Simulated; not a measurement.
## MoC: elastic constants from stress and strain

```yaml
crystal:
  lattice:
    - [0.00000, 2.18393, 2.18393]
    - [2.18393, 0.00000, 2.18393]
    - [2.18393, 2.18393, 0.00000]
  atoms:
    - { symbol: Mo, position: [0.00000, 0.00000, 0.00000] }
    - { symbol: C, position: [0.50000, 0.50000, 0.50000] }
```

Atom numbers follow the list: Mo1, C2.

The conventional cell has a = 4.368 Å, b = 4.368 Å, c = 4.368 Å, α = 90.00°, β = 90.00°, γ = 90.00°. Mo (atom 1) is surrounded by 6 C at 2.18 Å. Around C (atom 2) lie 6 Mo at 2.18 Å.

The structure comes from a relaxation in the same program, started in the rocksalt type, and has space group Fm-3m. Whether it is a known phase or the ground state wasn't checked.

Computed with DFT, PBE, all-electron LAPW, scalar-relativistic.

Settings: a Γ-centred 16×16×16 k mesh, Fermi–Dirac smearing of 0.08 eV, basis error target 0.25 meV/atom, no spin polarisation.

The unstrained cell is at -0.07 GPa. Large strains and very small stresses are left out. Each strain is applied once, with fractional coordinates held (clamped ions), and σ below is the change of stress, positive in tension. One finite strain gives stress–strain coefficients at this pressure with an error of the order of the strain times third-order constants, a few per cent for each per cent of strain. In a metal the k mesh adds noise of tens of per cent to soft shears.

Estimate the stiffness probed by this change, and the stress that it gives: equal xy, yz and zx engineering shear strains of -1.5 %.

σxy = -1.79 GPa and γxy = 2εxy = -0.0150, so C44 (clamped ions) = σxy/γxy = 120 GPa.

With x and y strained by +2 %, z held, the run gives σxx = 14.48 GPa, σzz = 6.56 GPa and εxx = εyy = 0.0200. Which stiffness follows?

C12 = σzz/(2εxx) = 164 GPa and C11 + C12 = σxx/εxx = 724 GPa.

What do those two numbers (x and y strained by +2 %, z held) give for C11, and is the cell stable to tetragonal shear?

C11 = 724 − 164 = 560 GPa and C11 − C12 = 396 GPa: positive, so stable to it.

Cost: 3 timed runs behind this (inputs of 2 atoms) needed 43 to 59 s of wall time each, on one thread (processor not recorded). The program was a development build.
